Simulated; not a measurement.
All numbers below come from DFT PBE, scalar-relativistic, plane waves, PAW. All cells share a 420 eV cutoff and Γ-centred k meshes spaced about 0.3 Å⁻¹ or finer (0.25 for metals, 2π included). No spin polarisation.

Temperature and zero-point effects are left out.

Two forms of Lu₂SiO₅ were relaxed alike.

A. Space group Cmc2_1 (No. 36), orthorhombic, a = 14.822 Å, b = 5.279 Å, c = 5.363 Å. Around Lu lie 6 O at 2.14–2.35 Å, 1 O at 2.97 Å and 1 Si at 3.27 Å; around Si lie 4 O at 1.61–1.73 Å and 2 Lu at 3.27 Å; O on a site of symmetry m has 2 Si at 1.69–1.73 Å; O on a site of symmetry 1 has 1 Si at 1.61 Å and 2 Lu at 2.32–2.35 Å; O on a second site of symmetry 1 has 4 Lu at 2.14–2.25 Å.

B. Space group Cmcm (No. 63), orthorhombic, a = 3.959 Å, b = 10.574 Å, c = 9.938 Å. Lu has 4 O at 2.13–2.19 Å, 2 O at 2.35–2.40 Å and 3 Si at 3.24–3.31 Å; around Si lie 2 O at 1.73 Å, 2 O at 1.86 Å, 2 O at 2.03 Å and 6 Lu at 3.24–3.31 Å; around O on a site of symmetry m lie 1 Si at 1.73 Å and 2 Lu at 2.13–2.19 Å; O on a second site of symmetry m has 1 Si at 1.86 Å, 2 Lu at 2.15 Å and 1 Lu at 2.40 Å; O on a site of symmetry m2m has 2 Si at 2.03 Å and 2 Lu at 2.35 Å.

Question: Which would you expect to be lower, and how large is the difference?

Answer: A is lower, by 139 meV/atom. A has space group Cmc2_1 (No. 36), 13.1 Å³/atom and a gap of 3.61 eV on its mesh; B has space group Cmcm (No. 63), 13.0 Å³/atom and a gap of 3.66 eV. Counting O atoms around Lu and Si (those within 1.25 times the shortest such distance or 1.15 times the sum of covalent radii, 1.27 where that leaves under three; a plus sign parts nearer from farther groups), A has Lu 6, Si 4 and B has Lu 6, Si 4+2. Both come from trial cells of a structure search. The part of the Crystallography Open Database at hand lists Lu2SiO5 in space groups No. 14, 15; no cell shown has one of them.

Kohn–Sham gaps at this level usually fall short of measured ones. Cells relaxed within their symmetry can be saddle points.

Time and hardware: of two of the runs behind this (PBE cell relaxation; inputs of 16 atoms), the shorter needed 5.9 min of wall time and the longer 9.5 min, on one thread of Intel Xeon Platinum 8375C (Ice Lake). Launch command: `dft run input.yaml --threads 1 --pin off --max-ram 2560MiB --backend cpu --events-out ev --progress --plain --runs-dir out`. The hosts were shared with other jobs. The program was a development build.
